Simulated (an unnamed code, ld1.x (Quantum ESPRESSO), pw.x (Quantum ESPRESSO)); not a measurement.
pw.x on fcc Sc: one setting changed

Potential: norm-conserving Troullier–Martins (Kleinman–Bylander form), ld1.x (Quantum ESPRESSO) 7.5, LDA (PW92); core [Ar], reference 3d1 4s2 4p0; waves: 4s (bound): rc 2.65 bohr; 4p (bound, empty): rc 4.36 bohr; 3d (bound): rc 2.75 bohr; local part: all-electron potential smoothed inside 2.50 bohr (lloc = -1); core correction: Bessel-smoothed model core inside 2.55 bohr.

The reference run (k-mesh 13³, cutoffs 50/200 Ry, Fermi–Dirac 0.01 Ry, mixing_beta 0.4, conv_thr 1e-9, no spin) gives -0.24 GPa at 22.555 Å³/atom, where all-electron LAPW gives 0.00 GPa. This run, with its own iteration cap, changes degauss to 0, a wrong or extreme entry chosen on purpose.

```
&control
  calculation='scf', prefix='x', pseudo_dir='./', outdir='./tmp', tstress=.true., disk_io='none'
/
&system
  ibrav=0, nat=1, ntyp=1, ecutwfc=50, ecutrho=200, nbnd=8,
  occupations='smearing', smearing='fd', degauss=0
/
&electrons
  conv_thr=1e-09, mixing_beta=0.4, electron_maxstep=70
/
ATOMIC_SPECIES
Sc 1.0 Sc.UPF
CELL_PARAMETERS angstrom
  0.00000000 2.24252665 2.24252665
  2.24252665 0.00000000 2.24252665
  2.24252665 2.24252665 0.00000000
ATOMIC_POSITIONS crystal
Sc 0.0000 0.0000 0.0000
K_POINTS automatic
13 13 13 0 0 0
```

```bash
pw.x < Sc.scf.in > Sc.scf.out
```

How does the run end?

It stops with "set_occupations: smearing requires a value for gaussian broadening (degauss)".

```
Error in routine  set_occupations (1):
      smearing requires a value for gaussian broadening (degauss)
```

One of the runs behind this took 1.7 s of wall time on one thread of Arm Neoverse V1. The host was shared with other jobs.
